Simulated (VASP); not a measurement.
Input of a VASP 6.6.1 run:

INCAR

```
ALGO     = Fast           # electronic algorithm
EDIFF    = 1E-6           # SCF threshold, eV
ENCUT    = 520            # plane-wave cutoff, eV
GGA      = PE             # functional
ISIF     = 2              # what is computed and relaxed
ISMEAR   = -1             # smearing method
LASPH    = T              # aspherical terms in the spheres
LCHARG   = F              # write CHGCAR
LREAL    = F              # projectors in reciprocal space
LWAVE    = F              # write WAVECAR
NBANDS   = 12             # bands
NELM     = 100            # most SCF steps
PREC     = Accurate       # precision mode
SIGMA    = 0.02           # smearing width, eV
```

The input KPOINTS:

```
k-points
0
Gamma
  6 6 6
```

The input POSCAR:

```
CsH
1.0
    3.7787657201      0.0880760037      0.0880760037
    0.0880760037      3.7787657201      0.0880760037
    0.0880760037      0.0880760037      3.7787657201
Cs H
1 1
Direct
    0.0000000000      0.0000000000      0.0000000000
    0.5000000000      0.5000000000      0.5000000000
```

Potentials or basis: VASP PAW PBE potentials, release 64 (Cs_sv, H).

Run with:

```sh
$ cat potpaw_PBE.64/Cs_sv/POTCAR potpaw_PBE.64/H/POTCAR > POTCAR
$ mpirun -np 1 vasp_std > vasp.out
```

Q: Estimate the pressure.

A: 1.0 GPa.

Q: Predict the band gap on the k mesh.

A: 2.44 eV, direct.

Stress tensor (GPa, compression positive):
```
 0.98 -0.18 -0.18
-0.18  0.98 -0.18
-0.18 -0.18  0.98
```

Caveat: spin-orbit coupling is left out, which moves the levels of the heavy elements. A k mesh can miss the band edges.

Cost: the PBE single point behind this (2 atoms in its input) took 8.4 s of wall time on one MPI rank of Intel Xeon Platinum 8488C (Sapphire Rapids). The host was shared, so the time is rough.
